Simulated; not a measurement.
TaIn4: competing structures

Method: DFT PBE, scalar-relativistic, plane waves, PAW. All cells share a 420 eV cutoff and Γ-centred k meshes spaced at most about 0.3 Å⁻¹ (about 0.25 or finer for metals, 2π included). No spin polarisation.

Formation energies are uncorrected and refer to the elements' standard structures at the same level.

All energies are static (0 K, no zero-point motion). Only the structures computed here compete, so a lower one can exist. Spin–orbit coupling, which can matter for Ta, is left out.

Invented guesses were relaxed alike, and ends that match in structure were merged. ΔE counts from the first row. Coordination counts all near atoms (those within 1.25 times the shortest distance at each site; a plus sign parts nearer from farther groups; a slash parts the counts of unlike sites). The ends were matched against large subsets of the Crystallography Open Database and the Materials Project, so a missing match doesn't prove that a structure is unreported.

| # | reached from | type and space group | atoms | Å³/atom | coordination | ΔE (meV/atom) | gap on mesh (eV) | in databases |
| --- | --- | --- | --- | --- | --- | --- | --- | --- |
| 1 | a cell proposed by chemical analogy | P4/nmm (No. 129) | 10 | 25.1 | Ta 9, In 12/13/9+4 | 0 | 0.00 | no match |
| 2 | a cell proposed by chemical analogy | Im-3m (No. 229) | 5 | 28.3 | Ta 8, In 2+6 | 57 | 0.00 | no match |
| 3 | NbTe4 type (P4/mcc) | P4/mcc (No. 124) | 10 | 25.1 | Ta 10, In 6+3 | 158 | 0.00 | no match |
| 4 | random cell | P4/mmm (No. 123) | 5 | 37.4 | Ta 10, In 5+2 | 176 | 0.00 | no match |

The lowest: Space group P4/nmm (No. 129), tetragonal, a = 3.545 Å, c = 19.957 Å. Ta is surrounded by 4 Ta at 2.81 Å, 5 In at 2.99–3.03 Å, 4 Ta at 3.54 Å and 1 In at 3.70 Å; In on its first site is surrounded by 12 In at 3.34–3.54 Å; In on its second site is surrounded by 5 Ta at 2.99–3.03 Å, 4 In at 3.20 Å and 4 In at 3.54 Å; around In on its third site lie 12 In at 3.20–3.54 Å and 1 Ta at 3.70 Å; In on its fourth site has 12 In at 3.37–3.54 Å. Its energy over the elements is +0.10 eV/atom. The separate elements lie lower, so it is unstable against them. An observed structure of this formula, if there is one, may be missing.

```cif
data_structure
_symmetry_space_group_name_H-M 'P4/nmm:1'
_symmetry_Int_Tables_number 129
_cell_length_a 3.5449
_cell_length_b 3.5449
_cell_length_c 19.9570
_cell_angle_alpha 90.000
_cell_angle_beta 90.000
_cell_angle_gamma 90.000
_cell_volume 250.79
loop_
_atom_site_label
_atom_site_type_symbol
_atom_site_symmetry_multiplicity
_atom_site_Wyckoff_symbol
_atom_site_fract_x
_atom_site_fract_y
_atom_site_fract_z
_atom_site_occupancy
Ta1 Ta 2 c 0.00000 0.50000 0.96791 1
In1 In 2 c 0.00000 0.50000 0.55516 1
In2 In 2 c 0.00000 0.50000 0.11763 1
In3 In 2 c 0.00000 0.50000 0.78271 1
In4 In 2 c 0.50000 0.00000 0.66998 1
```

The second: Space group Im-3m (No. 229), cubic, a = 6.568 Å. Ta is surrounded by 8 In at 2.84 Å; around In lie 2 Ta at 2.84 Å and 6 In at 3.28 Å. Counting all near atoms, the first has Ta 9, In 12/13/9+4 and the second has Ta 8, In 2+6. Cells relaxed within their symmetry can be saddle points.

```xyz
5
Lattice="-3.2839 3.2839 3.2839 3.2839 -3.2839 3.2839 3.2839 3.2839 -3.2839" Properties=species:S:1:pos:R:3 pbc="T T T"
Ta    0.0000    0.0000    0.0000
In    1.6420   -1.6420    1.6420
In   -1.6420    1.6420    1.6420
In    1.6420    1.6420   -1.6420
In    1.6420    1.6420    1.6420
```

Some types were kept out of the candidates beforehand, so the set may lack a known form.
